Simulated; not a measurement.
All cells: G0W0@PBE, full frequency by contour deformation, hard PAW set made for 700 eV, band sums completed; response cutoff 200 eV, empty bands to 110 eV before completion, primitive cells on a 4×4×4 mesh, no spin-orbit coupling. Band edges are those of the mesh. The build that completes the sums treats q → 0 its own way. The mesh is coarse, the sums aren't at the basis limit and many cells are compressed or hypothetical, so the values aren't those of the ambient crystals.

(1) Which cell has the renormalisation factor Z of the valence edge equal to 0.69?
A.
```
CELL_PARAMETERS angstrom
1.35100 0.78000 4.56767
-1.35100 0.78000 4.56767
0.00000 -1.56000 4.56767
ATOMIC_POSITIONS crystal
Al 0.00000 0.00000 0.00000
Li 0.50000 0.50000 0.50000
O 0.25000 0.25000 0.25000
O 0.75000 0.75000 0.75000
```
B.
```cif
data_structure
_symmetry_space_group_name_H-M 'P 1'
_symmetry_Int_Tables_number 1
_cell_length_a 4.1436
_cell_length_b 4.1436
_cell_length_c 4.1436
_cell_angle_alpha 60.000
_cell_angle_beta 60.000
_cell_angle_gamma 60.000
_cell_volume 50.31
loop_
_atom_site_label
_atom_site_type_symbol
_atom_site_fract_x
_atom_site_fract_y
_atom_site_fract_z
_atom_site_occupancy
Bi1 Bi 0.00000 0.00000 0.00000 1
F1 F 0.25000 0.25000 0.25000 1
F2 F 0.50000 0.50000 0.50000 1
F3 F 0.75000 0.75000 0.75000 1
```
C.
```xyz
2
Lattice="0.0000 1.7835 1.7835 1.7835 0.0000 1.7835 1.7835 1.7835 0.0000" Properties=species:S:1:pos:R:3 pbc="T T T"
C     0.0000    0.0000    0.0000
C     0.8918    0.8918    0.8918
```

Results:

(1) B. The others: carbon 0.82, LiAlO2 0.80.

This ran on a trial build of the method. Model cells at fixed atoms, which needn't be the relaxed known crystals.
